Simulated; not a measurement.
# BaThO3 (perovskite): other levels of theory at one geometry

An exercise on one series of results from a longer session: the logs are not shown, and one member is left open.

Computed with an electronic-structure code (DFT at several levels, plane waves, PAW, unless a step's input says otherwise).

1 further run of the same task is left out (it didn't finish).

**The starting structure**

It takes space group Pm-3m (No. 221, cubic). Conventional cell: a = 4.593 Å, b = 4.593 Å, c = 4.593 Å, α = 90.00°, β = 90.00°, γ = 90.00°. Ba (site symmetry m-3m) has 12 O at 3.25 Å as nearest neighbours. Th (site symmetry m-3m) is surrounded by 6 O at 2.30 Å. O (site symmetry 4/mmm) has 2 Th at 2.30 Å and 4 Ba at 3.25 Å as nearest neighbours.

As a file:

```cif
data_structure
_symmetry_space_group_name_H-M 'P 1'
_symmetry_Int_Tables_number 1
_cell_length_a 4.5929
_cell_length_b 4.5929
_cell_length_c 4.5929
_cell_angle_alpha 90.000
_cell_angle_beta 90.000
_cell_angle_gamma 90.000
_cell_volume 96.88
loop_
_atom_site_label
_atom_site_type_symbol
_atom_site_fract_x
_atom_site_fract_y
_atom_site_fract_z
_atom_site_occupancy
Ba1 Ba 0.00000 0.00000 0.00000 1
Th1 Th 0.50000 0.50000 0.50000 1
O1 O 0.00000 0.50000 0.50000 1
O2 O 0.50000 0.50000 0.00000 1
O3 O 0.50000 0.00000 0.50000 1
```

An earlier run at PBE left this cell at 19.377 Å³/atom and 0.00 GPa (6×6×6 mesh), mesh gap 3.21 eV.

Levels to run: PBE+SOC; r²SCAN; PBEsol; LDA; HSE06. Hardware: 4 threads of AMD EPYC 9R45 (Zen 5), shared host.

Set-up of the first run:

Input file input.yaml:

```yaml
crystal:
  lattice:
    - [4.5928556442, 0.0, 0.0]
    - [0.0, 4.5928556442, 0.0]
    - [0.0, 0.0, 4.5928556442]
  atoms:
    - { symbol: Ba, position: [0.0, 0.0, 0.0] }
    - { symbol: Th, position: [0.5, 0.5, 0.5] }
    - { symbol: O, position: [0.0, 0.5, 0.5] }
    - { symbol: O, position: [0.5, 0.5, 0.0] }
    - { symbol: O, position: [0.5, 0.0, 0.5] }
basis:
  ecutwfc: 420
  ecutrho_ratio: 4
kpoints:
  mp_grid: { grid: [6, 6, 6] }
hamiltonian:
  xc: pbe
scf:
  occupations: { method: gaussian, width: 0.05 }
output:
  forces: true
  stress: true
  eigenvalues: true
  populations: true
  hubbard: { sites: [{ species: Th, l: f }] }
  dos: { projected: true, de: 0.02 }
  write_density: true
  write_potential: true
  elf: true
  volumetric_format: npy
magnetization:
  noncollinear: true
  spin_orbit: true
```

Launch:

```
$ dft run input.yaml --threads 4 --pin off --max-ram 8192MiB --backend cpu --events-out ev --progress --plain --runs-dir out
```

Steps of the session up to this table: PBE+SOC; r²SCAN; PBEsol; LDA; HSE06.

One of the session's tables, all rows but one given; the rest of the session is left out.

| level | gap on the mesh (eV) | pressure (GPa) |
| --- | --- | --- |
| PBE | 3.21 | 0.0 |
| LDA | 2.99 | -6.3 |
| PBEsol | 3.04 | -3.7 |
| PBE+SOC | 2.70 | -0.2 |
| r²SCAN | ? | ? |
| HSE06 | 4.61 | -2.2 |

Estimate the missing values for r²SCAN.

As computed: gap on the mesh (eV): 3.74; pressure (GPa): -1.4. In the column «gap on the mesh (eV)» it lies between PBE (3.21) and HSE06 (4.61).

The pressure runs from -6.3 GPa (LDA) to 0.0 GPa (PBE); a negative pressure means that level wants a smaller cell, a positive one a larger cell. The gap is widest with HSE06 (4.61 eV) and narrowest with PBE+SOC (2.70 eV). Total energies of different levels have different zeros and can't be compared.

To keep in mind: Warnings in the runs' records: stress scf threshold loose, stress exchange threshold loose.
